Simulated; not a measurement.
## Lattice dynamics at Γ of CsCdF3 (cubic perovskite)

Perturbation theory with PBEsol in a PAW code on the PBEsol cell, ground state and force constants on a 6×6×6 mesh. Note: simulated data, non-magnetic, for a generated structure that need not be the stable one.

Space group Pm-3m (No. 221), cubic; a = 4.462 Å in the conventional setting, 17.77 Å³ an atom. Around Cs lie 12 F at 3.15 Å; around Cd lie 6 F at 2.23 Å; around F lie 2 Cd at 2.23 Å and 4 Cs at 3.15 Å.

```xyz
5
Lattice="4.4618 0.0000 0.0000 0.0000 4.4618 0.0000 0.0000 0.0000 4.4618" Properties=species:S:1:pos:R:3 pbc="T T T"
Cs    0.0000    0.0000    0.0000
Cd    2.2309    2.2309    2.2309
F     2.2309    2.2309    0.0000
F     2.2309    0.0000    2.2309
F     0.0000    2.2309    2.2309
```

Optical modes without the longitudinal term:
```tsv
ω (cm⁻¹)	degeneracy	IR intensity, summed over the level ((D/Å)²/amu)
77	3	1.00
117	3	0.00
137	3	11.70
368	3	11.06
```

The zone-centre optical frequencies run from 77 to 368 cm⁻¹, none imaginary (the rest of the zone wasn't tested). With the long-range field the highest mode reaches 422 cm⁻¹. Of the real levels 3 are infrared active, the strongest at 137 cm⁻¹.

ε∞: 2.71 in all directions. With the ions relaxed, ε⁰ is 9.7 in all directions. Born charges, averaged over directions: Cs +1.36, Cd +2.46, F -1.27 e.

For comparison, on the r2SCAN cell the mean ε∞ is 2.51 with r2SCAN (ground state on 6×6×6; least gap 4.15 eV), 2.66 with PBE (ground state on 6×6×6; least gap 3.39 eV).

Spin-orbit coupling is left out.

Run times: 8 timed runs behind this took 2.7 to 50 s of wall time each (median 11 s), on 4 threads of Intel Xeon at 2.7 GHz. Of these: PBE band structure (5 atoms), 2.7 s; r2SCAN single point (5 atoms), 4.1 s; PBEsol relaxation (5 atoms), 9.3 s; r2SCAN relaxation (5 atoms), 12 s; PBE relaxation (5 atoms), 20 s; PBEsol phonon run, 50 s. The times give a sense of scale, and aren't a controlled comparison. The hosts were shared with other jobs. The program was a development build.
